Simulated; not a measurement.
Theory: DFT PBE, scalar-relativistic, plane waves, PAW. The final run on the 12-atom cell used 420 eV, a Γ-centred 12×12×4 mesh, 0.02 eV smearing and no spin polarisation.

Formation energies are uncorrected and refer to the elements' standard structures at the same level. The references include black phosphorus.

Question: Propose a candidate for a tetragonal narrow-gap semiconductor made of Al, B and P, with a gap near 0.4 eV, a formation energy near −0.34 eV/atom and about 13 Å³ per atom, in a cell of 12 atoms. Its symmetry should be P-4m2 (No. 115).

Answer: AlB₅P₆, space group P-4m2 (No. 115). Al has 4 P at 2.30 Å; around B on a site of symmetry 2mm lie 4 P at 2.00 Å; B on a site of symmetry -4m2 is surrounded by 4 P at 2.00 Å; around P on its first site lie 4 B at 2.00 Å; 3 more sites not described.

```
CELL_PARAMETERS angstrom
3.29936 0.00000 0.00000
0.00000 3.29936 0.00000
0.00000 0.00000 14.40402
ATOMIC_POSITIONS crystal
Al 0.00000 0.00000 0.50000
B 0.00000 0.00000 0.84383
B 0.50000 0.50000 0.00000
B 0.00000 0.00000 0.15617
B 0.50000 0.50000 0.31236
B 0.50000 0.50000 0.68764
P 0.50000 0.00000 0.92193
P 0.00000 0.50000 0.07807
P 0.50000 0.00000 0.23424
P 0.00000 0.50000 0.38915
P 0.50000 0.00000 0.61085
P 0.00000 0.50000 0.76576
```

- Volume per atom: 13.07 Å³
- Density: 2.83 g/cm³
- Energy over the elements: −0.338 eV/atom
- Gap on the 12×12×4 mesh of the 12-atom cell: 0.43 eV

It was reached by relaxing an invented guess, and it needn't be the stable form of this composition. Other answers may fit too; this one was computed.

Kohn–Sham gaps at this level usually fall short of measured ones. The reference form of P is held partly by dispersion forces, which this level lacks. Symmetry constrained the relaxation, so the result can be a saddle point.

Wall time of the runs with 12 atoms in the input, where recorded: PBE single point, 10 s; PBE cell relaxation (2 runs), 72 s to 3.1 min each. They ran on one thread of Arm Neoverse V2. Launch command: `dft run input.yaml --threads 1 --pin off --max-ram 2560MiB --backend cpu --events-out ev --progress --plain --runs-dir out`. Each time covers all that its run computed. The hosts were shared, so the times are rough. The program was a development build.
